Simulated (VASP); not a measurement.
# TiPt₃, Hubbard U by linear response: which settings are enough?

TiPt₃, Pm-3m (no. 221), 32 atoms in the cell. PBEsol, linear-response Hubbard U; PAW potentials Ti_sv, Pt (PBE set). VASP 6.6.1.

Wanted: U within 0.4 eV.

Shifted element: Ti; Shifted shell (l): 2; Cell repeated: 2 × 2 × 2; Shifts (eV): -0.2, 0.2.

POSCAR:
```
TiPt3
1.0
    7.7940000000      0.0000000000      0.0000000000
    0.0000000000      7.7940000000      0.0000000000
    0.0000000000      0.0000000000      7.7940000000
Ti Ti Pt
1 7 24
Direct
    0.0000000000      0.0000000000      0.0000000000
    0.0000000000      0.0000000000      0.5000000000
    0.0000000000      0.5000000000      0.0000000000
    0.0000000000      0.5000000000      0.5000000000
    0.5000000000      0.0000000000      0.0000000000
    0.5000000000      0.0000000000      0.5000000000
    0.5000000000      0.5000000000      0.0000000000
    0.5000000000      0.5000000000      0.5000000000
    0.2500000000      0.2500000000      0.0000000000
    0.2500000000      0.2500000000      0.5000000000
    0.2500000000      0.7500000000      0.0000000000
    0.2500000000      0.7500000000      0.5000000000
    0.7500000000      0.2500000000      0.0000000000
    0.7500000000      0.2500000000      0.5000000000
    0.7500000000      0.7500000000      0.0000000000
[... 4 lines left out ...]
    0.2500000000      0.5000000000      0.7500000000
    0.7500000000      0.0000000000      0.2500000000
    0.7500000000      0.0000000000      0.7500000000
    0.7500000000      0.5000000000      0.2500000000
    0.7500000000      0.5000000000      0.7500000000
    0.0000000000      0.2500000000      0.2500000000
    0.0000000000      0.2500000000      0.7500000000
    0.0000000000      0.7500000000      0.2500000000
    0.0000000000      0.7500000000      0.7500000000
    0.5000000000      0.2500000000      0.2500000000
    0.5000000000      0.2500000000      0.7500000000
    0.5000000000      0.7500000000      0.2500000000
    0.5000000000      0.7500000000      0.7500000000
```

The series start from Electronic algorithm: Normal; Projectors in real space: false; SCF threshold (eV): 1e-6; Cutoff (eV): 430; k-point spacing (1/Å): 0.3; Supercell: 2x2x2. Each series keeps the choices made before it, and each single choice may use up half of a tolerance. Times cover all steps of a run.

## Electronic algorithm

| Electronic algorithm | U (eV) |
|---|---|
| Normal | 6.22 |
| Fast | 6.37 |

Chosen: Normal.

## Projectors in real space

| Projectors in real space | U (eV) | Time (s) |
|---|---|---|
| false | 6.22 | 667 |
| Auto | 6.22 | 582 |

Chosen: false.

## SCF threshold (eV)

| SCF threshold (eV) | U (eV) |
|---|---|
| 0.0001 | 6.69 |
| 1e-5 | 6.07 |
| 1e-6 | 6.22 |
| 1e-7 (reference) | 6.37 |

Chosen: 1e-6, the loosest value from which every tighter one stays within half of the tolerance.

## Cutoff (eV)

| Cutoff (eV) | U (eV) |
|---|---|
| 300 | 6.36 |
| 360 | 6.22 |
| 430 | 6.22 |
| 520 | 6.37 |
| 600 (reference) | 6.22 |

Chosen: 300.

## k-point spacing (1/Å)

| k-point spacing (1/Å) | U (eV) |
|---|---|
| 0.4 | 6.36 |
| 0.3 | 6.36 |
| 0.24 | 6.38 |
| 0.19 (reference) | 6.50 |

Chosen: 0.4.

## All choices together

| Input | U (eV) |
|---|---|
| the smallest cell (naive) | 6.30 |
| chosen settings | 6.36 |
| reference settings throughout | 6.35 |

The chosen settings stay within the tolerance of the reference run, but the reference itself isn't shown to be converged in: Supercell.

## The input

INCAR.step1:
```
SYSTEM = TiPt3
PREC = Accurate
ENCUT = 300
EDIFF = 1E-6
NELM = 200
ALGO = Normal
ISMEAR = 1
SIGMA = 0.1
LREAL = .False.
LASPH = .True.
LMAXMIX = 4
LORBIT = 11
LWAVE = .True.
LCHARG = .True.
GGA = PS
ISPIN = 2
MAGMOM = 0 0 0 0 0 0 0 0 0 0 0 0 0 0 0 0 0 0 0 0 0 0 0 0 0 0 0 0 0 0 0 0
AMIX = 0.2
BMIX = 1E-4
AMIX_MAG = 0.8
BMIX_MAG = 1E-4
```

INCAR.step2, as INCAR.step1 but for:
```
- LWAVE = .True.
- LCHARG = .True.
+ LWAVE = .False.
+ LCHARG = .False.
+ LDAU = .True.
+ LDAUTYPE = 3
+ LDAUL = 2 -1 -1
+ LDAUU = -0.2 0 0
+ LDAUJ = -0.2 0 0
+ LDAUPRINT = 1
+ ISTART = 1
+ ICHARG = 11
```

INCAR.step3, as INCAR.step2 but for:
```
- ICHARG = 11
+ ICHARG = 1
```

INCAR.step4, as INCAR.step3 but for:
```
- LDAUU = -0.2 0 0
- LDAUJ = -0.2 0 0
- ICHARG = 1
+ LDAUU = 0.2 0 0
+ LDAUJ = 0.2 0 0
+ ICHARG = 11
```

INCAR.step5, as INCAR.step4 but for:
```
- ICHARG = 11
+ ICHARG = 1
```

KPOINTS:
```
Automatic mesh
0
Gamma
  3 3 3
  0 0 0
```

Commands (each step's output is kept before the next begins):
```
cat potpaw_PBE.64/Ti_sv/POTCAR potpaw_PBE.64/Ti_sv/POTCAR potpaw_PBE.64/Pt/POTCAR > POTCAR
cp INCAR.step1 INCAR
mpirun -np 4 vasp_std > vasp.out
cp CHGCAR CHGCAR.0
cp WAVECAR WAVECAR.0
cp INCAR.step2 INCAR
mpirun -np 4 vasp_std > vasp.out
cp CHGCAR.0 CHGCAR
cp WAVECAR.0 WAVECAR
cp INCAR.step3 INCAR
mpirun -np 4 vasp_std > vasp.out
cp CHGCAR.0 CHGCAR
cp WAVECAR.0 WAVECAR
cp INCAR.step4 INCAR
mpirun -np 4 vasp_std > vasp.out
cp CHGCAR.0 CHGCAR
cp WAVECAR.0 WAVECAR
cp INCAR.step5 INCAR
mpirun -np 4 vasp_std > vasp.out
```

The naive input happens to agree within the tolerance here, in 16 s.

Limits: The slopes are limited by the printed digits (0.001 electrons) and by how far each density was converged; images of the shifted atom lie 7.8 Å apart; one step of the last printed digit moves U by about 0.2 eV.

The chosen input took VASP 6.6.1 369 s on 4 cores (AMD EPYC 9R45 (Zen 5)), a shared host.

## An input that fails: bare step run self-consistently

It runs to its end, but against the unchanged starting input it is off by 6.22 eV in the U.

Changes against the starting input:
```
(steps 2 and 4)
- ICHARG = 11
+ ICHARG = 1
```
